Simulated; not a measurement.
**A trial form of Na₂Hg**

The calculation used DFT PBE, scalar-relativistic, plane waves, PAW. Cutoff 420 eV, Gaussian smearing, Γ-centred meshes. Cell and atoms relax first on a coarse mesh and then on a finer one. In between, the cell is made exact in the group found at 0.06 Å. In metals the finer mesh still leaves noise of several meV/atom or more. The steps can't lower the symmetry of their start. No spin polarisation.

Recipe of this trial structure of Na₂Hg: random cell by space group and Wyckoff sites (P-3m1, No. 164). Lengths were set from tabulated atomic sizes, so they are only a guess.

```
Na Hg
1.0
     3.39818    0.00000    0.00000
    -1.69909    2.94291    0.00000
     0.00000    0.00000    7.66981
Na Hg
2 1
Direct
  0.33333 0.66667 0.80937
  0.66667 0.33333 0.19063
  0.00000 0.00000 0.00000
```

The zero of energy is the elements' standard structures at the same level; no fitted shifts are applied. The references include crystalline Hg.

**Question.** Describe the relaxed structure.

**Answer.** The symmetry stays P-3m1 (No. 164). The volume per atom grows by 20.3 %, from 25.6 to 30.8 Å³. The shortest distance goes from 2.45 Å (Na–Hg) to 3.27 Å (Na–Hg). The energy falls by about 1.1 eV/atom (the start's value is from the coarse mesh). Conventional cell: a = 3.622 Å, c = 8.124 Å. Na is surrounded by 3 Hg at 3.27 Å and 9 Na at 3.62–3.74 Å; Hg has 6 Na at 3.27 Å and 6 Hg at 3.62 Å.

```cif
data_structure
_symmetry_space_group_name_H-M 'P-3m1'
_symmetry_Int_Tables_number 164
_cell_length_a 3.6219
_cell_length_b 3.6219
_cell_length_c 8.1240
_cell_angle_alpha 90.000
_cell_angle_beta 90.000
_cell_angle_gamma 120.000
_cell_volume 92.29
loop_
_atom_site_label
_atom_site_type_symbol
_atom_site_symmetry_multiplicity
_atom_site_Wyckoff_symbol
_atom_site_fract_x
_atom_site_fract_y
_atom_site_fract_z
_atom_site_occupancy
Na1 Na 2 d 0.33333 0.66667 0.69107 1
Hg1 Hg 1 a 0.00000 0.00000 0.00000 1
```

**Question.** How does it come out in energy, and is it a metal?

**Answer.** The energy over the elements is −0.12 eV/atom and the gap on the 12×12×6 mesh of the 3-atom cell is 0 eV (a metal).

The last run used Gaussian smearing of 0.10 eV. Spin–orbit coupling, which can matter for Hg, is left out. Symmetry constrained the relaxation, so the result can be a saddle point. In all, the 3 runs took 26 s on 1 thread of AMD EPYC 9R45 96-Core Processor (Zen 5) (shared host). Another cell of Na2Hg relaxed alike, in P6_3/mmc, lies 75 meV/atom lower, so this cell isn't the stable form at this level.
